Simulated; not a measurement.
## Charge transition levels of N started on an O site in rocksalt BaO

Supercell of 64 atoms (a = 10.981 Å, b = 10.981 Å, c = 10.981 Å, α = 90.00°, β = 90.00°, γ = 90.00°), the single k point (¼, ¼, ¼) without its symmetry partners, the program with PAW and plane waves, without spin–orbit coupling. Each charge state was relaxed with PBEsol; other functionals are single points on PBEsol atoms; where several starts ran, each row takes the lowest. The valence top and gap of the host come from its small cell on a dense mesh, with the band extrema sought between the mesh points, lined up by the mean potential. Energies hold the monopole and alignment terms (assumed dielectric constant 34) and put the Fermi level at the host's valence top.

PBEsol (host gap 1.84 eV):

```tsv
charge	energy less that of q = 0 (eV)	moment (μB)	nearest atoms to the placed atom or the middle of the vacant sites (Å)
0	0.000	1.0	Ba 2.66, Ba 2.68, Ba 2.82, Ba 2.83, Ba 2.83, Ba 2.83
−1	0.907	0 (no spin)	Ba 2.71, Ba 2.72, Ba 2.72, Ba 2.72, Ba 2.72, Ba 2.73
```

Q: Where do the PBEsol transition levels lie? A level (q/q′) is [E(q′) − E(q)]/(q − q′).

A: Among the charges computed, from the valence top: (0/−1) at 0.91 eV.

HSE06 (host gap 3.22 eV):

| charge | energy less that of q = 0 (eV) | moment (μB) | nearest atoms to the placed atom or the middle of the vacant sites (Å) |
| --- | --- | --- | --- |
| 0 | 0.000 | 1.0 | Ba 2.66, Ba 2.68, Ba 2.82, Ba 2.83, Ba 2.83, Ba 2.83 |
| −1 | 2.092 | 0 (no spin) | Ba 2.71, Ba 2.72, Ba 2.72, Ba 2.72, Ba 2.72, Ba 2.73 |

Q: Where do the HSE06 transition levels lie? A level (q/q′) is [E(q′) − E(q)]/(q − q′).

A: Among the charges computed, from the valence top: (0/−1) at 2.09 eV.

Q: By HSE06 the formation energies against the elements at the valence top are 5.43 eV (q = 0), 7.51 eV (q = −1). Which of these states is stable with the Fermi level 2.42 eV above the valence top?

A: E(q) + q·E_F gives 5.43 eV (q = 0), 5.09 eV (q = −1), so q = −1 (charges beyond the list could lie lower).

Semilocal functionals tend to spread a hole or an electron that a hybrid traps, and a hybrid on PBEsol atoms lacks the distortion that traps it.

Nitrogen on the oxygen site is a deep acceptor in both functionals: the (0/−1) level lies near mid-gap in PBEsol, at 0.91 eV, and somewhat above the middle in HSE06, at 2.09 eV. Nitrogen has one valence electron fewer than oxygen, and its lower nuclear charge leaves its 2p states above the O 2p valence band. The neutral centre therefore keeps its hole instead of releasing it to the band. Its moment of 1.0 μB and the uneven Ba distances, which nearly equalise once the electron is added, suggest a hole in one directional N 2p orbital. The level is higher in HSE06 probably because exact exchange pushes the empty N state further from the filled O 2p band.

Isolated substitutional nitrogen should thus yield hardly any free holes by thermal ionisation, and acts instead as a trap for electrons. The HSE06 gap of 3.22 eV is still below the measured one, probably because the fixed share of exact exchange is too small for this oxide, so the level's depth below the conduction band is less certain.

Wall times, where recorded: PBEsol single point (5 runs), 0.7 to 41 s each on 7 to 8 threads, plus one NVIDIA GB300 GPU for one of the runs; PBEsol relaxation (2 runs, 64 atoms), 6 to 27 s each on one NVIDIA GB300 GPU, with 8 threads; HSE06 single point (7 runs), 3.9 s to 11 min each on 7 to 8 threads, plus one NVIDIA GB300 GPU for 3 of the runs. They ran on 7 to 8 threads of Arm Neoverse V2 (where recorded), plus one NVIDIA GB300 GPU for 6 of the runs. Launch command of the longest: `dft run in.yaml --threads 7 --pin off --max-ram 13300MiB --runs-dir r --events-out ev --progress --plain`. The times give a sense of scale, and aren't a controlled comparison. Some machines were shared, so the times are rough. The program was a development build.
